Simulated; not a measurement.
## 41K NMR of the central transition in K2HfF6 at a changed volume

Cell: a Materials Project structure (computed, not necessarily an observed phase), relaxed with PBE at fixed cell and then changed (volume scaled by 0.98, ions relaxed).

Space group C2/c (No. 15); a = 6.4794, b = 11.2593, c = 6.7852 Å, β = 90.92°.

| site | Wyckoff | site symmetry | x | y | z |
| --- | --- | --- | --- | --- | --- |
| K | 8f | 1 | 0.4812 | 0.8446 | 0.9988 |
| Hf | 4e | 2 | 0.5000 | 0.5509 | 0.7500 |
| F7 | 8f | 1 | 0.5302 | 0.3984 | 0.9510 |
| F11 | 8f | 1 | 0.3063 | 0.3011 | 0.2258 |
| F13 | 8f | 1 | 0.7052 | 0.9886 | 0.7772 |

One atom of each set is listed; the run and its k-mesh use a cell of 18 atoms with edges of 6.50, 6.50, 6.79 Å.

Level of theory: DFT, PBE, plane waves and PAW, scalar-relativistic, 420 eV cutoff, Γ-centred 4×4×3 k-points, Fermi–Dirac smearing 0.02 eV.

41K has I = 3/2 and Q = 73.40 mb (Pyykkö 2018); at 16.4 T its Larmor frequency is ν₀ = 17.9 MHz. Only the quadrupole interaction is simulated: positions count from each site's isotropic chemical shift, and shift anisotropy, dipolar and J coupling are left out.

Q: Give C_Q, η, the quadrupolar product P_Q = |C_Q|(1 + η²/3)^½, the second-order isotropic shift and the breadth of the pattern (static powder) for each K site.

A: 

```tsv
site	first shell	C_Q (MHz)	η	P_Q (MHz)	δ_QIS (ppm)	breadth (kHz)
K	10 F at 2.64–3.02 Å	-1.97	0.23	1.99	-309	34.2
```

δ_QIS = −(ν_Q²/30ν₀²)[I(I+1) − 3/4](1 + η²/3) × 10⁶ ppm with ν_Q = 3|C_Q|/[2I(2I−1)]; it falls as 1/B₀² in ppm, and the breadth as 1/B₀ in kHz.

Run time: the run behind this (18 atoms in its input) needed 72 s (wall time) on 4 threads of Intel Xeon at 2.5 GHz (Skylake/Cascade Lake), with a peak memory of 1.1 GiB. Command: `dft run input.yaml --threads 4 --pin off --max-ram 8192MiB --backend cpu --events-out ev --progress --plain --runs-dir out`. The host was shared with other jobs. The program was a development build.
